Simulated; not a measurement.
Input

```yaml
crystal:
  lattice:
    - [3.5157526939, 0.0, 0.0]
    - [-1.7578763469, 3.0447311463, 0.0]
    - [0.0, 0.0, 11.271023069]
  atoms:
    - { symbol: Lu, position: [0.0, 0.0, 1.0] }
    - { symbol: Lu, position: [0.0, 0.0, 0.5] }
    - { symbol: Lu, position: [0.3333333333, 0.6666666667, 0.25] }
    - { symbol: Lu, position: [0.6666666667, 0.3333333333, 0.75] }
hamiltonian:
  xc: revpbe
  pseudopotentials:
    kind: paw
    paw:
      Lu: "pseudopotentials/Lu.paw"
basis:
  ecutwfc: 420
  fft_grid_basis: typed
kpoints:
  mp_grid: { grid: [14, 14, 4], shift: [0, 0, 0] }
magnetization:
  spin_polarized: false
scf:
  occupations: { method: fermi_dirac, width: 0.1 }
```

Terminal output

```
Engine: dft, x86_64-unknown-linux-gnu
Pseudopotentials: kind: paw
Pseudopotential: Lu, paw, valence charge 25, recommended cutoff 420 eV (normal) 
Functional definition: revPBE
  parameter kappa = 1.245
  parameter beta = 0.06672455060314922
  exchange = pbe_x(kappa = kappa, mu = beta*pi^2/3)
  correlation = pbe_c(beta = beta)
Crystal: 4 atoms, lattice volume = 120.651 Å³
Basis set: ecut = 420 eV, 2359 PW (Γ)
Bands: 60, of which v1, the nominal top of the filled ones, is band 50 counted from 1 (49 counted from 0)
Symmetry: 24 space group operations
Space group: P63/mmc (ITA 194), of the structure as read, at distance tolerance 4.9e-5 Å
k-points: 72 of 784
Non-local potential: Lu, projectors of the file, l = 0: 3, l = 1: 2, l = 2: 2, l = 3: 3
PAW form: soft (Blöchl's): semilocal exchange-correlation on the pseudo side does not see the compensation charge
PAW frozen core: Lu, regenerated for the run's functional, and the local potential with it (the file was generated under x = pbe(κ = 0.804, μ = 0.2195149727645171), c = pbe(β = 0.06672455060314922))
PAW one-centre angular grid: Lu, 590 points (default); XC on 64 Gauss nodes
Initial density: superposition of atomic densities (neutral atoms: chi_scale 0, normalization atom), corrected by the library's trained network
Initial wavefunctions: pseudopotential atomic-orbital guess
Functional: x = revpbe(κ = 1.245, μ = 0.2195149727645171), c = pbe(β = 0.06672455060314922)
SCF iter   1: F=—  HF=-58964.802061 eV  |F-HF|=—  |Δ(HF+E_count)|=         —  Δρ=1.98e-3  dr2=3.31e-3  ethr=1.77e-3  ⟨swp⟩=6.8  Hψ=16333  notcnv=0
SCF iter   2: F=—  HF=-58964.794054 eV  |F-HF|=—  |Δ(HF+E_count)|=   8.01e-3  Δρ=1.66e-3  dr2=2.30e-3  ethr=3.31e-6  ⟨swp⟩=3.4  Hψ=13401  notcnv=0
SCF iter   3: F=—  HF=-58964.790244 eV  |F-HF|=—  |Δ(HF+E_count)|=   3.81e-3  Δρ=1.08e-3  dr2=1.15e-3  ethr=2.30e-6  ⟨swp⟩=3.1  Hψ=10598  notcnv=0
SCF iter   4: F=—  HF=-58964.790134 eV  |F-HF|=—  |Δ(HF+E_count)|=   1.10e-4  Δρ=6.87e-4  dr2=5.03e-4  ethr=1.15e-6  ⟨swp⟩=2.2  Hψ=8241  notcnv=0
SCF iter   5: F=—  HF=-58964.790345 eV  |F-HF|=—  |Δ(HF+E_count)|=   2.11e-4  Δρ=1.59e-4  dr2=2.33e-5  ethr=5.03e-7  ⟨swp⟩=2.0  Hψ=7003  notcnv=0
SCF iter   6: F=—  HF=-58964.790217 eV  |F-HF|=—  |Δ(HF+E_count)|=   1.27e-4  Δρ=5.76e-5  dr2=2.59e-6  ethr=2.33e-8  ⟨swp⟩=3.0  Hψ=11028  notcnv=0
SCF iter   7: F=—  HF=-58964.790180 eV  |F-HF|=—  |Δ(HF+E_count)|=   3.78e-5  Δρ=2.57e-5  dr2=5.54e-7  ethr=2.59e-9  ⟨swp⟩=3.4  Hψ=11883  notcnv=0
SCF iter   8: F=—  HF=-58964.790179 eV  |F-HF|=—  |Δ(HF+E_count)|=   7.52e-7  Δρ=2.30e-5  dr2=5.22e-7  ethr=5.54e-10  ⟨swp⟩=3.0  Hψ=10435  notcnv=0
SCF iter   9: F=—  HF=-58964.790178 eV  |F-HF|=—  |Δ(HF+E_count)|=   7.60e-7  Δρ=4.08e-6  dr2=1.56e-8  ethr=1.00e-10  ⟨swp⟩=3.2  Hψ=18933  notcnv=0
SCF iter  10: F=-58964.790178 eV  HF=-58964.790178 eV  |F-HF|=2.47e-10  |Δ(HF+E_count)|=   8.46e-8  Δρ=9.44e-7  dr2=9.63e-10  ethr=1.56e-11  ⟨swp⟩=5.0  Hψ=16792  notcnv=0
SCF 1 converged in 10 iterations: F = -58964.790178 eV  dr2 = 9.63e-10
SCF converged after 10 iterations
Free energy (F): -58964.790178 eV
Harris-Foulkes:  -58964.790178 eV  (|F-HF|=2.47e-10)
Internal energy: -58964.572748 eV  (E = F + TS)
E sigma→0 (E₀):  -58964.681463 eV
Entropy (-TS):   -0.217430 eV (-54.358 meV/atom)
Fermi energy:    13.290436 eV
--- Per-component energies (eV) ---
  E_band       = -68.005287
  E_kinetic    = 1668.477571
  E_local      = -27243.675696  (includes V_loc(G=0)·N_el)
  E_nonlocal   = 2303.123579
  E_hartree    = 11410.610611
  E_xc         = -871.156977
  E_vxc        = -1029.084901  (∫ρ·V_xc dr)
  E_paw        = -29531.596415  (= ΣΔE_a)
  E_vpaw       = 1411.930770  (= ΣTr[D̂ρ^β])
  E_aug_tail   = 0.000153  (compensation charges beyond the density's cutoff)
  E_ewald      = -16699.895870
  E_core_change = -0.459706  (= ΣΔE_core)
  E_smearing   = -0.217430  (= −TS)
  E_closure    = -0.000000  (closes the sum)
  Σ components = -58964.790178   (vs F -58964.790178, Δ=0.00e0)
```

The run behind this (4 atoms in its input) needed 17 s (wall time) on 2 threads of Intel Xeon Platinum 8259CL (Skylake/Cascade Lake). The host was shared with other jobs. The program was a development build.
